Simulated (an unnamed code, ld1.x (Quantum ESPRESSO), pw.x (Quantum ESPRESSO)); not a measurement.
# pw.x on sc Tl: one setting changed

Potential: norm-conserving Troullier–Martins (Kleinman–Bylander form), ld1.x (Quantum ESPRESSO) 7.5, PBEsol; core [Xe] 4f14, reference 5d10 6s0 6p0; waves: 6p (bound, empty): rc 2.34 bohr; 5d (bound): rc 1.26 bohr; 6s (bound, empty): rc 1.92 bohr; local part: the s channel; core correction: none.

The reference run (k-mesh 10³, cutoffs 120/480 Ry, Fermi–Dirac 0.01 Ry, mixing_beta 0.4, conv_thr 1e-9, no spin) gives -0.58 GPa at 31.205 Å³/atom, where all-electron LAPW gives -0.17 GPa. This run, with its own iteration cap, changes conv_thr to 1.0, a wrong or extreme entry chosen on purpose.

```
&control
  calculation='scf', prefix='x', pseudo_dir='./', outdir='./tmp', tstress=.true., disk_io='none'
/
&system
  ibrav=0, nat=1, ntyp=1, ecutwfc=120, ecutrho=480, nbnd=14,
  occupations='smearing', smearing='fd', degauss=0.01
/
&electrons
  conv_thr=1, mixing_beta=0.4, electron_maxstep=70
/
ATOMIC_SPECIES
Tl 1.0 Tl.UPF
CELL_PARAMETERS angstrom
  3.14828999 0.00000000 0.00000000
  0.00000000 3.14828999 0.00000000
  0.00000000 0.00000000 3.14828999
ATOMIC_POSITIONS crystal
Tl 0.0000 0.0000 0.0000
K_POINTS automatic
10 10 10 0 0 0
```

```bash
pw.x < Tl.scf.in > Tl.scf.out
```

Task: How does the run end?

Result: It converges in 2 iterations; the free energy moves by +46.8 meV/atom and the pressure by +18.05 GPa. The result is not a property of the crystal.

```
Message from routine setup:
     using ibrav=0 with symmetry is DISCOURAGED, use correct ibrav instead
     lattice parameter (alat)  =       5.9494  a.u.
     unit-cell volume          =     210.5818 (a.u.)^3
     number of electrons       =        13.00
     number of Kohn-Sham states=           14
     kinetic-energy cutoff     =     120.0000  Ry
     charge density cutoff     =     480.0000  Ry
     scf convergence threshold =      1.0E+00
     Exchange-correlation= PBESOL
     number of k points=    56  Fermi-Dirac smearing, width (Ry)=  0.0100
     iteration #  1     ecut=   120.00 Ry     beta= 0.40
     total energy              =     -96.83998514 Ry
     estimated scf accuracy    <      15.30254401 Ry
     iteration #  2     ecut=   120.00 Ry     beta= 0.40
     the Fermi energy is     9.2139 ev
!    total energy              =    -100.47553351 Ry
     estimated scf accuracy    <       0.01364116 Ry
     smearing contrib. (-TS)   =      -0.00246506 Ry
     The total energy is F=E-TS. E is the sum of the following terms:
     one-electron contribution =     -30.28124954 Ry
     hartree contribution      =      23.65084088 Ry
     xc contribution           =     -13.24582596 Ry
     ewald contribution        =     -80.59683383 Ry
     convergence has been achieved in   2 iterations
          total   stress  (Ry/bohr**3)                   (kbar)     P=      174.76
     Message from routine punch:
     Nothing written, as per user request (disk_io='none')
```

The run took about 13 s on one core of a shared host (Neoverse-V2, 96 threads, 742 GiB, load 26).
